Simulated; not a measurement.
Theory: DFT PBE, scalar-relativistic, plane waves, PAW. Cutoff 420 eV, Γ-centred meshes of about 0.25 Å⁻¹ or finer for metals and 0.3 Å⁻¹ for insulators (2π included), Gaussian smearing. These runs have no spin polarisation.

This relaxed Ga2FeN2 cell comes from a structure search over trial cells.

```xyz
5
Lattice="4.6806 0.0000 0.0000 0.0000 4.6806 0.0000 0.0000 0.0000 4.7805" Properties=species:S:1:pos:R:3 pbc="T T T"
Ga    0.0000    2.3403    2.3903
Ga    2.3403    0.0000    2.3903
Fe    0.0000    0.0000    2.3903
N     0.0000    0.0000    4.2053
N     0.0000    0.0000    0.5752
```

**Question.** Does it survive phonon and random-displacement tests?

**Answer.** As far as tested, yes. The phonons on a 2×2×2 q mesh of the computed 5-atom cell show no imaginary mode. (Phonon run: 8×8×6 k mesh, Gaussian smearing of 0.10 eV.) After random moves of the atoms it relaxes back. The optical modes at Γ run from 83 to 1998 cm⁻¹. Around Ga lie 2 Fe at 2.34 Å; Fe has 2 N at 1.82 Å and 4 Ga at 2.34 Å; around N lie 1 N at 1.15 Å and 1 Fe at 1.82 Å.

Spin polarisation was left out, though Fe can carry moments; a magnetic state may lie lower. Phonons of metals hang on the k mesh and the smearing.

Wall-clock times, where recorded: PBE cell relaxation (5 atoms), 2 min on one thread; PBE phonon run, 22 min on 3 threads. They ran on Intel Xeon at 2.5 GHz (Skylake/Cascade Lake). Each time covers all that its run computed. The hosts were shared with other jobs. The program was a development build.
